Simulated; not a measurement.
An input:

```yaml
crystal:
  lattice:
    - [3.6696784227, 0.0, 0.0]
    - [-1.8348392114, 3.1780347378, 0.0]
    - [0.0, 0.0, 12.3190759871]
  atoms:
    - { symbol: Pr, position: [0.0, 1.0, 1.0], spin: 2.359 }
    - { symbol: Pr, position: [0.0, 1.0, 0.5], spin: 2.359 }
    - { symbol: Pr, position: [0.3333333333, 0.6666666667, 0.75], spin: -2.381 }
    - { symbol: Pr, position: [0.6666666667, 0.3333333333, 0.25], spin: -2.381 }
hamiltonian:
  xc: revpbe
  pseudopotentials:
    kind: paw
    paw:
      Pr: "pseudopotentials/Pr.paw"
basis:
  ecutwfc: 420
  fft_grid_basis: typed
kpoints:
  mp_grid: { grid: [13, 13, 4], shift: [0, 0, 0] }
magnetization:
  spin_polarized: true
scf:
  occupations: { method: fermi_dirac, width: 0.05 }
output:
  stress: true
```

Output

```
band count auto-derived: 59 (N_el = 52.0; filled up to band 26; 37 by the electrons, moments and atoms)
Engine: dft, x86_64-unknown-linux-gnu
Pseudopotentials: kind: paw
Pseudopotential: Pr, paw, valence charge 13, recommended cutoff 420 eV (normal) 
Functional definition: revPBE
  parameter kappa = 1.245
  parameter beta = 0.06672455060314922
  exchange = pbe_x(kappa = kappa, mu = beta*pi^2/3)
  correlation = pbe_c(beta = beta)
Crystal: 4 atoms, lattice volume = 143.670 Å³
Basis set: ecut = 420 eV, 2789 PW (Γ)
Bands: 59, of which v1, the nominal top of the filled ones, is band 26 counted from 1 (25 counted from 0)
Symmetry: 24 space group operations
Space group: P63/mmc (ITA 194), of the structure as read, at distance tolerance 5.2e-5 Å
Magnetic group: BNS 194.263 (UNI 1493), of the structure as read, at distance tolerance 5.2e-5 Å
k-points: 63 of 676
Non-local potential: Pr, projectors of the file, l = 0: 3, l = 1: 2, l = 2: 2, l = 3: 3
PAW form: soft (Blöchl's): semilocal exchange-correlation on the pseudo side does not see the compensation charge
PAW frozen core: Pr, regenerated for the run's functional, and the local potential with it (the file was generated under x = pbe(κ = 0.804, μ = 0.2195149727645171), c = pbe(β = 0.06672455060314922))
PAW one-centre angular grid: Pr, 590 points (default); XC on 64 Gauss nodes
Initial density: superposition of atomic densities (chi_scale 0.1, normalization cell)
Starting moments: Σ|m| = 9.48 μB on 4 of 4 sites
Initial wavefunctions: pseudopotential atomic-orbital guess
Functional: x = revpbe(κ = 1.245, μ = 0.2195149727645171), c = pbe(β = 0.06672455060314922)
iter 1 solved again at ethr=5.97e-4 eV; its pass at ethr=3.10e-3 eV (dr2=3.10e-1 eV) is discarded
SCF iter   1: F=—  HF=-27763.736973 eV  |F-HF|=—  |Δ(HF+E_count)|=         —  Δρ=3.13e-2 (↑3.13e-2 ↓3.12e-2)  dr2=3.15e-1  dr2_m=1.21e0  M=-0.100 μB ∫|m|=9.008 μB  β_m=0.30  ethr=5.97e-4  ⟨swp⟩=1.8  Hψ=33217  notcnv=0
Mixer restart at iter 1: flushing history
spin=Collinear: Kerker preconditioning applied to the charge; magnetization (m = ρ↑ − ρ↓) channel mixes plain (no charge-response kernel on spin).
SCF iter   2: F=—  HF=-27764.417734 eV  |F-HF|=—  |Δ(HF+E_count)|=         —  Δρ=2.35e-2 (↑2.35e-2 ↓2.35e-2)  dr2=9.33e-2  dr2_m=6.96e-1  M=-0.093 μB ∫|m|=9.189 μB  β_m=0.30  ethr=5.97e-4  ⟨swp⟩=2.0  Hψ=14868  notcnv=0
...
iter 1 solved again at ethr=9.84e-12 eV; its pass at ethr=3.10e-3 eV (dr2=5.11e-9 eV) is discarded
SCF iter   1: F=—  HF=-27766.190625 eV  |F-HF|=—  |Δ(HF+E_count)|=         —  Δρ=1.67e-6 (↑6.77e-7 ↓1.67e-6)  dr2=5.06e-9  dr2_m=9.92e-10  M=-0.037 μB ∫|m|=10.262 μB  β_m=0.30  ethr=9.84e-12  ⟨swp⟩=2.1  Hψ=51657  notcnv=0  defer=17
spin=Collinear: Kerker preconditioning applied to the charge; magnetization (m = ρ↑ − ρ↓) channel mixes plain (no charge-response kernel on spin).
SCF iter   2: F=—  HF=-27766.190625 eV  |F-HF|=—  |Δ(HF+E_count)|=   5.28e-9  Δρ=1.13e-5 (↑9.52e-6 ↓1.13e-5)  dr2=5.17e-7  dr2_m=7.07e-8  M=-0.037 μB ∫|m|=10.262 μB  β_m=0.17  ethr=9.73e-12  ⟨swp⟩=7.4  Hψ=52123  notcnv=0  recentre
SCF iter   3: F=-27766.190625 eV  HF=-27766.190625 eV  |F-HF|=2.16e-9  |Δ(HF+E_count)|=   5.45e-9  Δρ=1.04e-6 (↑1.04e-6 ↓7.14e-7)  dr2=2.41e-9  dr2_m=5.02e-10  M=-0.037 μB ∫|m|=10.262 μB  ethr=9.73e-12  ⟨swp⟩=1.6  Hψ=37594  notcnv=0
SCF 3 converged in 3 iterations: F = -27766.190625 eV  dr2 = 2.41e-9
Symmetry: 2 space group operations
k-points: 189 of 676 (time reversal used)
iter 1 solved again at ethr=4.62e-12 eV; its pass at ethr=1.92e-6 eV (dr2=2.40e-9 eV) is discarded
SCF iter   1: F=—  HF=-27766.190625 eV  |F-HF|=—  |Δ(HF+E_count)|=         —  Δρ=1.04e-6 (↑1.04e-6 ↓7.13e-7)  dr2=2.41e-9  dr2_m=5.01e-10  M=-0.037 μB ∫|m|=10.262 μB  ethr=4.62e-12  ⟨swp⟩=1.0  Hψ=87708  notcnv=0
spin=Collinear: Kerker preconditioning applied to the charge; magnetization (m = ρ↑ − ρ↓) channel mixes plain (no charge-response kernel on spin).
SCF iter   2: F=—  HF=-27766.190625 eV  |F-HF|=—  |Δ(HF+E_count)|=   1.37e-7  Δρ=5.39e-5 (↑5.39e-5 ↓5.01e-5)  dr2=1.27e-5  dr2_m=1.74e-6  M=-0.039 μB ∫|m|=10.262 μB  β_m=0.30  ethr=4.62e-12  ⟨swp⟩=4.1  Hψ=48118  notcnv=0
SCF iter   3: F=—  HF=-27766.190639 eV  |F-HF|=—  |Δ(HF+E_count)|=   1.35e-5  Δρ=5.26e-4 (↑5.26e-4 ↓5.22e-4)  dr2=1.26e-3  dr2_m=1.78e-4  M=-0.016 μB ∫|m|=10.262 μB  β_m=0.16  ethr=4.62e-12  ⟨swp⟩=4.0  Hψ=51879  notcnv=0  recentre
SCF iter   4: F=-27766.190625 eV  HF=-27766.190625 eV  |F-HF|=1.80e-9  |Δ(HF+E_count)|=   1.36e-5  Δρ=1.32e-6 (↑1.32e-6 ↓4.94e-7)  dr2=1.73e-9  dr2_m=8.19e-10  M=-0.037 μB ∫|m|=10.262 μB  ethr=4.62e-12  ⟨swp⟩=1.0  Hψ=68806  notcnv=0
SCF 4 converged in 4 iterations: F = -27766.190625 eV  dr2 = 1.73e-9
iter 1 solved again at ethr=4.62e-12 eV; its pass at ethr=1.92e-6 eV (dr2=2.40e-9 eV) is discarded
SCF iter   1: F=—  HF=-27766.190625 eV  |F-HF|=—  |Δ(HF+E_count)|=         —  Δρ=1.04e-6 (↑1.04e-6 ↓7.13e-7)  dr2=2.41e-9  dr2_m=5.01e-10  M=-0.037 μB ∫|m|=10.262 μB  ethr=4.62e-12  ⟨swp⟩=1.0  Hψ=87621  notcnv=0
spin=Collinear: Kerker preconditioning applied to the charge; magnetization (m = ρ↑ − ρ↓) channel mixes plain (no charge-response kernel on spin).
SCF iter   2: F=—  HF=-27766.193303 eV  |F-HF|=—  |Δ(HF+E_count)|=   2.68e-3  Δρ=9.82e-4 (↑6.81e-4 ↓9.82e-4)  dr2=2.79e-3  dr2_m=4.47e-4  M=-0.031 μB ∫|m|=10.235 μB  ethr=1.92e-6  ⟨swp⟩=1.0  Hψ=76017  notcnv=0
SCF iter   3: F=—  HF=-27766.203165 eV  |F-HF|=—  |Δ(HF+E_count)|=   9.86e-3  Δρ=2.21e-3 (↑2.19e-3 ↓2.21e-3)  dr2=1.93e-2  dr2_m=2.92e-3  M=-0.125 μB ∫|m|=10.256 μB  ethr=1.92e-6  ⟨swp⟩=1.0  Hψ=63000  notcnv=0
SCF iter   4: F=—  HF=-27766.206870 eV  |F-HF|=—  |Δ(HF+E_count)|=   3.70e-3  Δρ=2.00e-4 (↑2.00e-4 ↓1.79e-4)  dr2=2.20e-4  dr2_m=1.85e-5  M=-0.067 μB ∫|m|=10.265 μB  ethr=1.92e-6  ⟨swp⟩=1.0  Hψ=59889  notcnv=0
SCF iter   5: F=—  HF=-27766.207138 eV  |F-HF|=—  |Δ(HF+E_count)|=   2.69e-4  Δρ=9.59e-5 (↑9.59e-5 ↓4.95e-5)  dr2=1.81e-5  dr2_m=3.59e-6  M=-0.069 μB ∫|m|=10.265 μB  ethr=5.84e-7  ⟨swp⟩=1.0  Hψ=53098  notcnv=0
SCF iter   6: F=—  HF=-27766.207138 eV  |F-HF|=—  |Δ(HF+E_count)|=   3.29e-7  Δρ=1.54e-5 (↑1.13e-5 ↓1.54e-5)  dr2=2.38e-6  dr2_m=6.03e-8  M=-0.067 μB ∫|m|=10.266 μB  ethr=6.20e-8  ⟨swp⟩=1.0  Hψ=46116  notcnv=0
SCF iter   7: F=—  HF=-27766.207143 eV  |F-HF|=—  |Δ(HF+E_count)|=   4.64e-6  Δρ=7.20e-6 (↑5.71e-6 ↓7.20e-6)  dr2=1.14e-7  dr2_m=2.59e-8  M=-0.068 μB ∫|m|=10.265 μB  ethr=5.32e-9  ⟨swp⟩=1.0  Hψ=54421  notcnv=0
SCF iter   8: F=—  HF=-27766.207146 eV  |F-HF|=—  |Δ(HF+E_count)|=   3.04e-6  Δρ=9.87e-6 (↑9.87e-6 ↓8.35e-6)  dr2=2.08e-7  dr2_m=5.63e-8  M=-0.068 μB ∫|m|=10.265 μB  ethr=4.46e-10  ⟨swp⟩=1.0  Hψ=58839  notcnv=0
SCF iter   9: F=—  HF=-27766.207149 eV  |F-HF|=—  |Δ(HF+E_count)|=   2.77e-6  Δρ=9.92e-6 (↑8.99e-6 ↓9.92e-6)  dr2=3.86e-7  dr2_m=5.69e-8  M=-0.067 μB ∫|m|=10.265 μB  ethr=8.35e-10  ⟨swp⟩=1.0  Hψ=55529  notcnv=0
```

The run was cut off at its time limit.

With an open f shell the SCF can settle in more than one state.

Cost: the revPBE equation of state behind this (4 atoms in its input) was stopped at its time limit after 13 min of wall time on 4 threads (processor not recorded). The program was a development build.
